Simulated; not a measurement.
# AlGaN2: the cell at several levels of theory, part 2 of 2

The system is AlGaN2, ordered on the wurtzite lattice (P3m1) with 4 atoms a cell, a generated structure that needn't be the ground state.

Plane waves.

### 3 Relaxation with r2SCAN

Start: the result of step 2.

input.yaml reads:

```yaml
crystal:
  lattice:
    - [3.1722372436, 0.0, 0.0]
    - [-1.5861186218, 2.7472380398, 0.0]
    - [0.0, 0.0, 5.1427772291]
  atoms:
    - { symbol: Al, position: [0.3333333333, 0.6666666667, -0.0026904189] }
    - { symbol: Ga, position: [0.6666666667, 0.3333333333, 0.4993333065] }
    - { symbol: "N", position: [0.3333333333, 0.6666666667, 0.3684340242] }
    - { symbol: "N", position: [0.6666666667, 0.3333333333, 0.8849230883] }
kpoints:
  mp_grid: { grid: [12, 12, 4] }
hamiltonian:
  xc: r2scan
scf:
  occupations: { method: fermi_dirac, width: 0.02 }
relax:
  f_tol: 0.005
  cell: {}
```

The run is started by

```
dft run input.yaml --threads 2 --pin off --max-ram 2211MiB --backend cpu --events-out ev --progress --plain --runs-dir out
```

What it wrote:

```text
Warning: RAYON_NUM_THREADS=2 ignored (pool sized by the plan → 2); use --threads N
Engine: dft, aarch64-unknown-linux-gnu
Pseudopotentials: kind: paw
Pseudopotential: Al, paw, valence charge 3, recommended cutoff 500 eV (meta_gga), Al.paw
Pseudopotential: Ga, paw, valence charge 13, recommended cutoff 500 eV (meta_gga), Ga.paw
Pseudopotential: N, paw, valence charge 5, recommended cutoff 500 eV (meta_gga), N.paw
Functional definition: r2SCAN
  parameter k0 = 0.174
  parameter k1 = 0.065
  parameter a1 = 4.9479
  exchange = r2scan_x(k0 = k0, k1 = k1, a1 = a1)
  correlation = r2scan_c
Crystal: 4 atoms, lattice volume = 44.819 Å³
Basis set: ecut = 500 eV, 1105 PW (Γ), exchange–correlation on 96×96×160 points (64 copies of the dense FFT grid, shifted against one another)
Bands: 17, of which v1, the nominal top of the filled ones, is band 13 counted from 1 (12 counted from 0)
Symmetry: 6 space group operations
Space group: P3m1 (ITA 156), of the structure as read, at distance tolerance 3.6e-5 Å
k-points: 69 of 576 (time reversal used)
Non-local potential: Al, projectors of the file, l = 0: 2, l = 1: 2, l = 2: 1
Non-local potential: Ga, projectors of the file, l = 0: 2, l = 1: 2, l = 2: 3, l = 3: 1
Non-local potential: N, projectors of the file, l = 0: 2, l = 1: 2, l = 2: 1
PAW form: soft (Blöchl's): semilocal exchange-correlation on the pseudo side does not see the compensation charge
PAW frozen core: Al, regenerated for the run's functional (the file was generated under x = pbe(κ = 0.804, μ = 0.2195149727645171), c = pbe(β = 0.06672455060314922))
PAW frozen core: Ga, regenerated for the run's functional (the file was generated under x = pbe(κ = 0.804, μ = 0.2195149727645171), c = pbe(β = 0.06672455060314922))
PAW frozen core: N, regenerated for the run's functional (the file was generated under x = pbe(κ = 0.804, μ = 0.2195149727645171), c = pbe(β = 0.06672455060314922))
PAW one-centre angular grid: Al, 302 points (default); XC on 160 Gauss nodes
PAW one-centre angular grid: Ga, 590 points (default); XC on 160 Gauss nodes
PAW one-centre angular grid: N, 302 points (default); XC on 160 Gauss nodes
Initial density: superposition of atomic densities (neutral atoms: chi_scale 0, normalization atom), corrected by the library's trained network
Initial wavefunctions: pseudopotential atomic-orbital guess
Functional: x = r2scan, c = r2scan; τ floored in thin density (d = 2e-4 eV/Å³)
SCF iter   1: F=—  HF=-5104.725691 eV  |F-HF|=—  |Δ(HF+E_count)|=         —  Δρ=9.79e-3  dr2=2.57e-2  dr2_τ=2.29e-1  ethr=1.77e-3  ⟨swp⟩=6.1  Hψ=6144  notcnv=0
preconditioner: auto → none  [insulator: Δε(μ)=3.147 eV  Ē_g=16.540 eV  σ=0.020 eV  W_gap=1.00  n_scr=10 (ndim 8)  ℏωp=28.3 eV  f_vac=0.000  D(μ)=0.00/eV (n_scr^D=0)  ε∞_Penn≈3.9]
SCF iter   2: F=—  HF=-5104.819939 eV  |F-HF|=—  |Δ(HF+E_count)|=   9.42e-2  Δρ=4.45e-3  dr2=5.53e-3  dr2_τ=2.15e-4  ethr=9.89e-5  ⟨swp⟩=3.0  Hψ=3170  notcnv=0
SCF iter   3: F=—  HF=-5104.819576 eV  |F-HF|=—  |Δ(HF+E_count)|=   3.64e-4  Δρ=2.77e-3  dr2=1.36e-3  dr2_τ=1.02e-4  ethr=2.13e-5  ⟨swp⟩=2.0  Hψ=2233  notcnv=0
SCF iter   4: F=—  HF=-5104.819541 eV  |F-HF|=—  |Δ(HF+E_count)|=   3.50e-5  Δρ=6.74e-4  dr2=2.18e-4  dr2_τ=5.33e-5  ethr=5.24e-6  ⟨swp⟩=2.1  Hψ=1911  notcnv=0
SCF iter   5: F=—  HF=-5104.819502 eV  |F-HF|=—  |Δ(HF+E_count)|=   3.87e-5  Δρ=1.81e-4  dr2=1.47e-5  dr2_τ=1.76e-6  ethr=8.39e-7  ⟨swp⟩=2.0  Hψ=1939  notcnv=0
SCF iter   6: F=—  HF=-5104.819498 eV  |F-HF|=—  |Δ(HF+E_count)|=   4.01e-6  Δρ=5.75e-5  dr2=1.09e-6  dr2_τ=1.70e-7  ethr=5.64e-8  ⟨swp⟩=2.0  Hψ=1611  notcnv=0
SCF iter   7: F=—  HF=-5104.819498 eV  |F-HF|=—  |Δ(HF+E_count)|=   3.63e-8  Δρ=2.61e-5  dr2=2.12e-7  dr2_τ=1.03e-8  ethr=4.21e-9  ⟨swp⟩=2.0  Hψ=1591  notcnv=0
SCF iter   8: F=-5104.819498 eV  HF=-5104.819498 eV  |F-HF|=6.68e-10  |Δ(HF+E_count)|=   1.70e-8  Δρ=3.93e-6  dr2=2.51e-9  dr2_τ=2.20e-10  ethr=3.85e-10  ⟨swp⟩=4.0  Hψ=3815  notcnv=0
SCF 1 converged in 8 iterations: F = -5104.819498 eV  dr2 = 2.51e-9
relax step   1: F+E_penalty+E_count = -5104.81949791 eV  Δ(F+E_penalty+E_count) = +0.000e0 eV  max|allowed force component| = 7.977e-2 eV/Å  Δτ_max = 0.0000 Å  P = -5.410 GPa  Ω = 44.819 Å³  (8 SCF iters, dr2 threshold 1.00e-7 eV, accepted)
Crystal: 4 atoms, lattice volume = 44.088 Å³
Basis set: ecut = 500 eV, 1099 PW (Γ), exchange–correlation on 96×96×160 points (64 copies of the dense FFT grid, shifted against one another)
Initial density: handed on by an earlier stage of this run
Initial wavefunctions: those handed on with the density
iter 1 solved again at ethr=1.65e-5 eV; its pass at ethr=3.10e-3 eV (dr2=4.30e-3 eV) is discarded
SCF iter   1: F=—  HF=-5104.835672 eV  |F-HF|=—  |Δ(HF+E_count)|=         —  Δρ=2.95e-3  dr2=4.35e-3  dr2_τ=3.38e-3  ethr=1.65e-5  ⟨swp⟩=1.0  Hψ=6335  notcnv=0
automatic band count: iteration 1 solves 16 bands in place of 17: the levels show a gap, and the empty bands left out lie too high to hold charge; the band table lists the bands solved (type scf.n_extra_bands for more)
preconditioner: auto → none  [insulator: Δε(μ)=3.317 eV  Ē_g=15.898 eV  σ=0.020 eV  W_gap=1.00  n_scr=10 (ndim 8)  ℏωp=28.5 eV  f_vac=0.000  D(μ)=0.00/eV (n_scr^D=0)  ε∞_Penn≈4.2]
SCF iter   2: F=—  HF=-5104.837725 eV  |F-HF|=—  |Δ(HF+E_count)|=   2.05e-3  Δρ=9.42e-4  dr2=2.16e-4  dr2_τ=1.60e-4  ethr=1.65e-5  ⟨swp⟩=2.0  Hψ=2209  notcnv=0
SCF iter   3: F=—  HF=-5104.837727 eV  |F-HF|=—  |Δ(HF+E_count)|=   2.66e-6  Δρ=3.29e-4  dr2=4.06e-5  dr2_τ=3.21e-6  ethr=8.32e-7  ⟨swp⟩=2.0  Hψ=1812  notcnv=0
SCF iter   4: F=—  HF=-5104.837737 eV  |F-HF|=—  |Δ(HF+E_count)|=   9.91e-6  Δρ=2.38e-4  dr2=2.72e-5  dr2_τ=3.07e-6  ethr=1.56e-7  ⟨swp⟩=2.0  Hψ=1914  notcnv=0
SCF iter   5: F=—  HF=-5104.837731 eV  |F-HF|=—  |Δ(HF+E_count)|=   5.97e-6  Δρ=5.45e-5  dr2=1.15e-6  dr2_τ=1.08e-7  ethr=1.05e-7  ⟨swp⟩=2.1  Hψ=1521  notcnv=0
SCF iter   6: F=-5104.837731 eV  HF=-5104.837731 eV  |F-HF|=2.83e-8  |Δ(HF+E_count)|=   2.77e-7  Δρ=1.89e-5  dr2=9.28e-8  dr2_τ=4.76e-9  ethr=1.54e-9  ⟨swp⟩=4.0  Hψ=4032  notcnv=0
SCF 2 converged in 6 iterations: F = -5104.837731 eV  dr2 = 9.28e-8
relax step   2: F+E_penalty+E_count = -5104.83773109 eV  Δ(F+E_penalty+E_count) = -1.823e-2 eV  max|allowed force component| = 8.705e-3 eV/Å  Δτ_max = 0.0029 Å  P = -2.309 GPa  Ω = 44.088 Å³  energy of the carried Pulay correction = +3.099e-4 eV  (6 SCF iters, dr2 threshold 4.00e-7 eV, accepted)
Crystal: 4 atoms, lattice volume = 43.559 Å³
iter 1 solved again at ethr=8.97e-6 eV; its pass at ethr=3.10e-3 eV (dr2=2.33e-3 eV) is discarded
SCF iter   1: F=—  HF=-5104.840563 eV  |F-HF|=—  |Δ(HF+E_count)|=         —  Δρ=2.16e-3  dr2=2.30e-3  dr2_τ=1.66e-3  ethr=8.97e-6  ⟨swp⟩=1.1  Hψ=5752  notcnv=0
automatic band count: iteration 1 solves 16 bands in place of 17: the levels show a gap, and the empty bands left out lie too high to hold charge; the band table lists the bands solved (type scf.n_extra_bands for more)
preconditioner: auto → none  [insulator: Δε(μ)=3.406 eV  Ē_g=15.979 eV  σ=0.020 eV  W_gap=1.00  n_scr=10 (ndim 8)  ℏωp=28.7 eV  f_vac=0.000  D(μ)=0.00/eV (n_scr^D=0)  ε∞_Penn≈4.2]
SCF iter   2: F=—  HF=-5104.841637 eV  |F-HF|=—  |Δ(HF+E_count)|=   1.07e-3  Δρ=6.83e-4  dr2=1.09e-4  dr2_τ=8.17e-5  ethr=8.86e-6  ⟨swp⟩=2.0  Hψ=2208  notcnv=0
SCF iter   3: F=—  HF=-5104.841641 eV  |F-HF|=—  |Δ(HF+E_count)|=   3.83e-6  Δρ=2.46e-4  dr2=2.18e-5  dr2_τ=1.80e-6  ethr=4.18e-7  ⟨swp⟩=2.0  Hψ=1804  notcnv=0
SCF iter   4: F=—  HF=-5104.841646 eV  |F-HF|=—  |Δ(HF+E_count)|=   5.37e-6  Δρ=1.79e-4  dr2=1.52e-5  dr2_τ=1.64e-6  ethr=8.40e-8  ⟨swp⟩=2.1  Hψ=1933  notcnv=0
SCF iter   5: F=—  HF=-5104.841643 eV  |F-HF|=—  |Δ(HF+E_count)|=   3.45e-6  Δρ=4.12e-5  dr2=6.61e-7  dr2_τ=5.99e-8  ethr=5.86e-8  ⟨swp⟩=2.1  Hψ=1527  notcnv=0
SCF iter   6: F=-5104.841643 eV  HF=-5104.841643 eV  |F-HF|=2.79e-8  |Δ(HF+E_count)|=   1.57e-7  Δρ=1.58e-5  dr2=7.03e-8  dr2_τ=3.64e-9  ethr=1.54e-9  ⟨swp⟩=4.0  Hψ=3939  notcnv=0
SCF 3 converged in 6 iterations: F = -5104.841643 eV  dr2 = 7.03e-8
relax step   3: F+E_penalty+E_count = -5104.84164269 eV  Δ(F+E_penalty+E_count) = -3.912e-3 eV  max|allowed force component| = 4.819e-3 eV/Å  Δτ_max = 0.0003 Å  P = +0.105 GPa  Ω = 43.559 Å³  energy of the carried Pulay correction = +5.376e-4 eV  (6 SCF iters, dr2 threshold 4.00e-7 eV, accepted)
Crystal: 4 atoms, lattice volume = 43.582 Å³
iter 1 solved again at ethr=2.26e-8 eV; its pass at ethr=3.10e-3 eV (dr2=5.86e-6 eV) is discarded
SCF iter   1: F=—  HF=-5104.841639 eV  |F-HF|=—  |Δ(HF+E_count)|=         —  Δρ=1.14e-4  dr2=5.81e-6  dr2_τ=3.75e-6  ethr=2.26e-8  ⟨swp⟩=1.1  Hψ=5563  notcnv=0
automatic band count: iteration 1 solves 16 bands in place of 17: the levels show a gap, and the empty bands left out lie too high to hold charge; the band table lists the bands solved (type scf.n_extra_bands for more)
preconditioner: auto → none  [insulator: Δε(μ)=3.394 eV  Ē_g=15.962 eV  σ=0.020 eV  W_gap=1.00  n_scr=10 (ndim 8)  ℏωp=28.7 eV  f_vac=0.000  D(μ)=0.00/eV (n_scr^D=0)  ε∞_Penn≈4.2]
SCF iter   2: F=—  HF=-5104.841641 eV  |F-HF|=—  |Δ(HF+E_count)|=   2.10e-6  Δρ=3.51e-5  dr2=3.21e-7  dr2_τ=1.95e-7  ethr=2.23e-8  ⟨swp⟩=2.0  Hψ=1988  notcnv=0
SCF iter   3: F=—  HF=-5104.841641 eV  |F-HF|=—  |Δ(HF+E_count)|=   2.89e-8  Δρ=1.52e-5  dr2=5.95e-8  dr2_τ=4.33e-9  ethr=1.21e-10  ⟨swp⟩=5.0  Hψ=4312  notcnv=0
SCF iter   4: F=—  HF=-5104.841641 eV  |F-HF|=—  |Δ(HF+E_count)|=   7.44e-9  Δρ=8.17e-6  dr2=3.30e-8  dr2_τ=4.09e-9  ethr=1.21e-10  ⟨swp⟩=4.0  Hψ=3964  notcnv=0
SCF iter   5: F=-5104.841641 eV  HF=-5104.841641 eV  |F-HF|=3.64e-10  |Δ(HF+E_count)|=   7.24e-9  Δρ=1.64e-6  dr2=7.55e-10  dr2_τ=1.17e-10  ethr=1.21e-10  ⟨swp⟩=4.0  Hψ=3588  notcnv=0
SCF 4 converged in 5 iterations: F = -5104.841641 eV  dr2 = 7.55e-10
relax step   4: F+E_penalty+E_count = -5104.84164089 eV  Δ(F+E_penalty+E_count) = +1.799e-6 eV  max|allowed force component| = 4.177e-4 eV/Å  Δτ_max = 0.0002 Å  P = -0.003 GPa  Ω = 43.582 Å³  energy of the carried Pulay correction = +5.276e-4 eV  (5 SCF iters, dr2 threshold 3.16e-8 eV, accepted)
Initial wavefunctions: pseudopotential atomic-orbital guess (no wavefunctions were taken with the density)
iter 1 solved again at ethr=2.72e-8 eV; its pass at ethr=3.10e-3 eV (dr2=7.07e-6 eV) is discarded
SCF iter   1: F=—  HF=-5104.841110 eV  |F-HF|=—  |Δ(HF+E_count)|=         —  Δρ=5.69e-5  dr2=2.76e-7  dr2_τ=3.68e-7  ethr=2.72e-8  ⟨swp⟩=3.0  Hψ=9614  notcnv=0
preconditioner: auto → none  [insulator: Δε(μ)=3.395 eV  Ē_g=16.618 eV  σ=0.020 eV  W_gap=1.00  n_scr=10 (ndim 8)  ℏωp=28.7 eV  f_vac=0.000  D(μ)=0.00/eV (n_scr^D=0)  ε∞_Penn≈4.0]
SCF iter   2: F=—  HF=-5104.841110 eV  |F-HF|=—  |Δ(HF+E_count)|=   1.86e-7  Δρ=3.18e-5  dr2=1.12e-7  dr2_τ=2.97e-8  ethr=1.06e-9  ⟨swp⟩=2.3  Hψ=1888  notcnv=0
SCF iter   3: F=—  HF=-5104.841110 eV  |F-HF|=—  |Δ(HF+E_count)|=   1.05e-7  Δρ=5.86e-6  dr2=1.45e-8  dr2_τ=1.45e-9  ethr=4.33e-10  ⟨swp⟩=2.0  Hψ=2023  notcnv=0
SCF iter   4: F=—  HF=-5104.841110 eV  |F-HF|=—  |Δ(HF+E_count)|=   8.30e-9  Δρ=1.97e-6  dr2=9.70e-10  dr2_τ=1.66e-10  ethr=5.57e-11  ⟨swp⟩=2.0  Hψ=2056  notcnv=0
SCF iter   5: F=—  HF=-5104.841110 eV  |F-HF|=—  |Δ(HF+E_count)|=  3.56e-10  Δρ=8.23e-7  dr2=1.53e-10  dr2_τ=2.09e-11  ethr=3.73e-12  ⟨swp⟩=2.0  Hψ=1610  notcnv=0
SCF iter   6: F=—  HF=-5104.841110 eV  |F-HF|=—  |Δ(HF+E_count)|=  7.46e-11  Δρ=3.52e-7  dr2=5.35e-11  dr2_τ=7.57e-12  ethr=1.00e-12  ⟨swp⟩=4.7  Hψ=4195  notcnv=0
SCF iter   7: F=-5104.841110 eV  HF=-5104.841110 eV  |F-HF|=3.64e-12  |Δ(HF+E_count)|=  1.09e-11  Δρ=1.07e-7  dr2=2.94e-12  dr2_τ=4.40e-13  ethr=1.00e-12  ⟨swp⟩=4.0  Hψ=3692  notcnv=0
SCF 5 converged in 7 iterations: F = -5104.841110 eV  dr2 = 2.94e-12
relax step   5: F+E_penalty+E_count = -5104.84111008 eV  Δ(F+E_penalty+E_count) = +5.308e-4 eV  max|allowed force component| = 3.918e-4 eV/Å  Δτ_max = 0.0000 Å  P = -0.004 GPa  Ω = 43.582 Å³  stress off target by 5.48e-3 GPa  SCF on the basis re-selected at this cell (its energy is not comparable with the rows above)  (7 SCF iters)
basis re-selected at this cell: Δ(F+E_penalty+E_count) = +5.308e-4 eV, ΔP = -0.001 GPa vs the last step (what re-selecting the basis moved, of the pressure what is left beyond the Pulay correction that the steps carried, after the strain that the cell walked since its last selection, with what the two solves' SCF thresholds leave and, on support functions, any second-order correction that the steps lacked; it is no measure of the basis error at this ecutwfc). This SCF's stress stands 5.48e-3 GPa from its target on what of the cell is left free (relax.cell.stress_tol is 5.00e-2 GPa) and its largest allowed force component is 3.92e-4 eV/Å (relax.f_tol is 5.00e-3 eV/Å): within both
SCF converged after 7 iterations
Free energy (F): -5104.841110 eV
Harris-Foulkes:  -5104.841110 eV  (|F-HF|=3.64e-12)
Internal energy: -5104.841110 eV  (E = F + TS)
E sigma→0 (E₀):  -5104.841110 eV
Fermi energy:    10.021646 eV
--- Per-component energies (eV) ---
  E_band       = -11.366614
  E_kinetic    = 407.707808
  E_local      = -2562.492991  (includes V_loc(G=0)·N_el)
  E_nonlocal   = 530.728472
  E_hartree    = 1168.585129
  E_xc         = -220.678257
  E_vxc        = -262.878740  (∫ρ·V_xc dr)
  E_paw        = -2739.763269  (= ΣΔE_a)
  E_vpaw       = -475.847229  (= ΣTr[D̂ρ^β])
  E_aug_tail   = -0.000006  (compensation charges beyond the density's cutoff)
  E_vtau       = 14.245828  (kinetic-family band-sum trace: ∫τ·v_τ [+ j·A + Jᵃ·Aᵃ] dr)
  E_ewald      = -1688.155690
  E_core_change = -0.772307  (= ΣΔE_core)
  E_smearing   = -0.000000  (= −TS)
  E_closure    = 0.000000  (closes the sum)
  Σ components = -5104.841110   (vs F -5104.841110, Δ=0.00e0)
--- Forces (eV/Å), atoms counted from 1 ---
  atom   1  Al    -0.00000000     0.00000000    -0.00013062
  atom   2  Ga     0.00000000    -0.00000000     0.00038564
  atom   3  N      0.00000000     0.00000000    -0.00031196
  atom   4  N     -0.00000000     0.00000000     0.00003216
  max |Σ_I F_I| component: 2.48e-5 eV/Å
--- Stress (GPa, compression-positive) ---
       -0.002769      -0.000000      -0.000000
       -0.000000      -0.002769      -0.000000
       -0.000000      -0.000000      -0.005482
  P = ⅓ Tr σ = -0.0037 GPa (-0.037 kbar)
--- Relaxed structure (4 steps of the walk, 4 accepted, 1 SCFs on fresh bases) ---
  F+E_penalty+E_count = -5104.84111008 eV   max|allowed force component| = 3.918e-4 eV/Å   (the final SCF, on the basis selected at the relaxed cell)
  cell:  # Å, volume = 43.5822 Å³
    - [3.143425228741823, -1.605300598003537e-33, 9.173146274305928e-34]
    - [-1.5717126143709115, 2.722286102987329, -1.907894269197931e-18]
    - [-1.487134919488883e-33, -3.571541694252294e-18, 5.0929780159857]
  atoms:
    - { symbol: Al, position: [0.3333333333333333, 0.6666666666666666, -0.002728670053642236] }
    - { symbol: Ga, position: [0.6666666666666665, 0.3333333333333333, 0.4992736221237425] }
    - { symbol: N, position: [0.3333333333333333, 0.6666666666666666, 0.3690348423871381] }
    - { symbol: N, position: [0.6666666666666665, 0.3333333333333333, 0.8844202056427618] }
```

It took 48 s on 2 threads of Arm Neoverse N1, shared host; peak memory 0.49 GiB.

Step by step:

```
step  energy change (meV/atom)  largest force (eV/Å)  pressure (GPa)  volume (Å³/atom)
   1                       0.0                0.0798           -5.41            11.205
   2                      -4.6                0.0087           -2.31            11.022
   3                      -5.5                0.0048            0.11            10.890
   4                      -5.5                0.0004            0.00            10.896
   5                      -5.4                0.0004            0.00            10.896
```

Step 5 solves the same cell on a plane-wave basis chosen anew, so the energy can jump there without a move.

The table lists every geometry solved, with passes on a fresh basis, whose energies don't compare exactly with the rows above.

|  | before | after | change |
| --- | --- | --- | --- |
| a (Å) | 3.172 | 3.143 | -0.91 % |
| c (Å) | 5.143 | 5.093 | -0.97 % |
| volume (Å³/atom) | 11.205 | 10.896 | -2.76 % |
| shortest distance (Å) | 1.909 | 1.893 | -0.80 % |
| space group | P3m1 | P3m1 | same |

### 4 The cells side by side

This closing draws on all 2 parts.

```
 level  a (Å)  c (Å)  volume (Å³/atom)  space group  SCF geometries
   PBE  3.172  5.143            11.205         P3m1              12
r2SCAN  3.143  5.093            10.896         P3m1               5
```

What this shows: The first relaxation changed the volume by +23.7 % from the start. The volume runs from r2SCAN (least) to PBE (most), a spread of 2.8 %, or 0.9 % in length if all axes shared it alike. The meshes differ: PBE 12×12×6, r2SCAN 12×12×4.
